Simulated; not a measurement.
BeI2 (CdCl2 type), relaxed with r2SCAN+rVV10, was run in a plane-wave code under altered settings. All numbers are computed, without spin polarisation but where a row says otherwise.

```yaml
crystal:
  lattice:
    - [1.91696, 1.10676, 6.67558]
    - [-1.91696, 1.10676, 6.67558]
    - [0.00000, -2.21352, 6.67558]
  atoms:
    - { symbol: Be, position: [0.00000, 0.00000, 0.00000] }
    - { symbol: I, position: [0.25770, 0.25770, 0.25770] }
    - { symbol: I, position: [0.74230, 0.74230, 0.74230] }
```

The base run's other keys:
```yaml
kpoints:
  mp_grid: { grid: [6, 6, 6] }
hamiltonian:
  xc: pbe
scf:
  occupations: { method: fixed }
  n_extra_bands: 4
```

It takes 6 iterations with 1673 plane waves at 420 eV and 32 k points, and leaves a mean stress of +0.73 GPa. The gap over this mesh is 2.156 eV. It ran on 4 threads of Arm Neoverse N1, with other jobs on the host.

Outcomes, with energy and stress as changes against the base:
```tsv
setting	outcome	ΔF (meV/atom)	Δ mean stress (GPa)	gap on the mesh (eV)	iterations	wall time
scf.n_extra_bands: 24	converged	0.0	0.00	2.156	6	2.5 s
kpoints.mp_grid.grid: [2, 2, 2]	converged	+533	+5.25	2.289	7	0.71 s
scf.mixing.preconditioner: resta	converged	0.0	0.00	2.156	6	1.7 s
scf.occupations: gaussian 0.05	converged	0.0	0.00	2.156	6	1.7 s
hamiltonian.pseudopotentials: nc (cutoff then 1800 eV)	converged	–	+0.03	2.159	7	9.7 s
scf.mixing.ndim: 1	converged	0.0	0.00	2.156	17	2.6 s
scf.occupations: methfessel_paxton 0.05	converged	0.0	0.00	2.156	6	1.7 s
basis.ecutwfc: 900	converged	-0.8	0.00	2.156	6	4.5 s
basis.xc_grid: 3	converged	0.0	0.00	2.156	6	1.8 s
scf.convergence.dr2_threshold: 1e-12	converged	0.0	0.00	2.156	10	2.2 s
scf.occupations: gaussian 0.5	converged	0.0	0.00	2.156	6	1.7 s
kpoints.mp_grid.grid: [5, 5, 5]	converged	+4.4	+0.08	2.423	6	1.2 s
hamiltonian.xc: pbesol	converged	–	-1.84	2.120	6	1.8 s
hamiltonian.dispersion: d2	refused	–	–	–	–	0.03 s
```
A dash marks a value that wasn't obtained or can't be compared. Stress is positive in compression. The base took 1.7 s.

- kpoints.mp_grid.grid: [2, 2, 2]. The free energy moves by +533 meV an atom, the mean stress by +5.25 GPa and the gap on the mesh by +0.133 eV (to 2.289). The gap changes mostly because other points are sampled; a mesh that misses a band edge overestimates it. The mesh is too coarse.
- kpoints.mp_grid.grid: [5, 5, 5]. The free energy moves by +4.4 meV an atom, the mean stress by +0.08 GPa and the gap on the mesh by +0.267 eV (to 2.423). The gap changes mostly because other points are sampled; a mesh that misses a band edge overestimates it. The mesh is too coarse.
- hamiltonian.xc: pbesol. The mean stress moves by -1.84 GPa and the gap on the mesh by -0.037 eV (to 2.120). It's another functional on the same cell, so totals aren't comparable.
- hamiltonian.dispersion: d2. It is rejected at once. Error: YAML parse error: line 14 column 15: hamiltonian.dispersion: `d2` is not `none`, `rvv10`, `d3bj`, `d3bjatm`, `d4` or a map `{method: …, s8: …, a1: …, a2_bohr: …}` (numbers without units, a2 in bohr) or `{method: …, functional: …}`

Within 1 meV an atom, 0.1 GPa and 0.005 eV of the base stay: scf.n_extra_bands: 24; scf.mixing.preconditioner: resta; scf.occupations: gaussian 0.05; scf.mixing.ndim: 1; scf.occupations: methfessel_paxton 0.05; basis.ecutwfc: 900; basis.xc_grid: 3; scf.convergence.dr2_threshold: 1e-12; scf.occupations: gaussian 0.5.

No spin-orbit coupling is included; it can move band edges with weight on the heavy atoms by tenths of an eV.
